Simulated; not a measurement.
A 10-atom cell of BaTi2PbO6 built on tetragonal BaTiO3 (relaxed group Pmm2) was relaxed with 3 functionals in a plane-wave code, cell and atoms free, the symmetry of the start kept (meshes: PBE 6×4×6, r2SCAN 6×4×6, PBEsol 6×4×6). Spin-unpolarised throughout. Whether this structure exists isn't addressed.

The PBEsol result:
```yaml
crystal:
  lattice:
    - [3.92331, 0.00000, 0.00000]
    - [0.00000, 7.83583, 0.00000]
    - [0.00000, 0.00000, 4.09312]
  atoms:
    - { symbol: Ba, position: [0.50000, 0.00000, 0.41582] }
    - { symbol: Ti, position: [0.00000, 0.74820, 0.89551] }
    - { symbol: O, position: [0.50000, 0.74759, 0.95181] }
    - { symbol: O, position: [0.00000, 0.00000, 0.93838] }
    - { symbol: O, position: [0.00000, 0.74942, 0.45548] }
    - { symbol: Pb, position: [0.50000, 0.50000, 0.35329] }
    - { symbol: Ti, position: [0.00000, 0.25180, 0.89551] }
    - { symbol: O, position: [0.50000, 0.25241, 0.95181] }
    - { symbol: O, position: [0.00000, 0.50000, 0.96690] }
    - { symbol: O, position: [0.00000, 0.25058, 0.45548] }
```

The symmetry is Pmm2 (No. 25, orthorhombic); a = 3.923 Å, b = 7.836 Å, c = 4.093 Å in the conventional setting, 12.58 Å³ an atom. Ba has 12 O at 2.74–2.95 Å; Ti has 6 O at 1.80–2.29 Å; O has 2 Ti at 1.98 Å and 1 Pb at 2.54 Å and 2 Ba at 2.74–2.95 Å; O has 2 Ti at 1.98 Å and 4 Ba at 2.77–2.90 Å; O has 2 Ti at 1.80–2.29 Å and 2 Ba at 2.78 Å; Pb has 4 O at 2.52–2.54 Å; O has 2 Ti at 1.97 Å and 2 Pb at 2.52 Å.

(1) Order the functionals by the relaxed volume, smallest first.
A. PBEsol
B. PBE
C. r2SCAN

(2) How does the cell change with r2SCAN?

(3) What lattice does PBE give?

(4) Held at the r2SCAN cell, what mean stress does PBE find, and does its sign point to its own minimum?

Results:

(1) A (12.58 Å³/atom), C (12.97 Å³/atom), B (14.04 Å³/atom).

(2) a = 3.929 Å, b = 7.847 Å, c = 4.208 Å; the volume differs by +3.1 % from PBEsol's. Ba has 12 O at 2.76–3.03 Å; Ti has 6 O at 1.78–2.43 Å; O has 2 Ti at 1.98 Å and 1 Pb at 2.51 Å and 2 Ba at 2.76–3.03 Å (further sites aren't listed).

(3) a = 3.894 Å, b = 7.778 Å, c = 4.635 Å; the volume differs by +11.6 % from PBEsol's. Ba is surrounded by 8 O at 2.74–2.78 Å; Ti is surrounded by 5 O at 1.76–2.01 Å; O is surrounded by 2 Ti at 1.99 Å and 1 Pb at 2.48 Å and 1 Ba at 2.74 Å (further sites aren't listed).

(4) Yes. PBE +3.72 GPa, and its relaxed volume is +8.2 % from r2SCAN's. Compression counts positive, so a positive stress asks for a larger cell.

Wall time of the runs with 10 atoms in the input: PBE band structure, 29 s; PBEsol relaxation, 4 min; r2SCAN relaxation, 4.8 min; PBE relaxation, 8.2 min. They ran on 2 threads of AMD EPYC 7R13 (Zen 3). Launch command: `dft run input.yaml --threads 2 --pin off --max-ram 29491MiB --backend cpu --events-out ev --progress --plain --runs-dir out`. Each time covers all that its run computed. The hosts were shared with other jobs. The program was a development build.
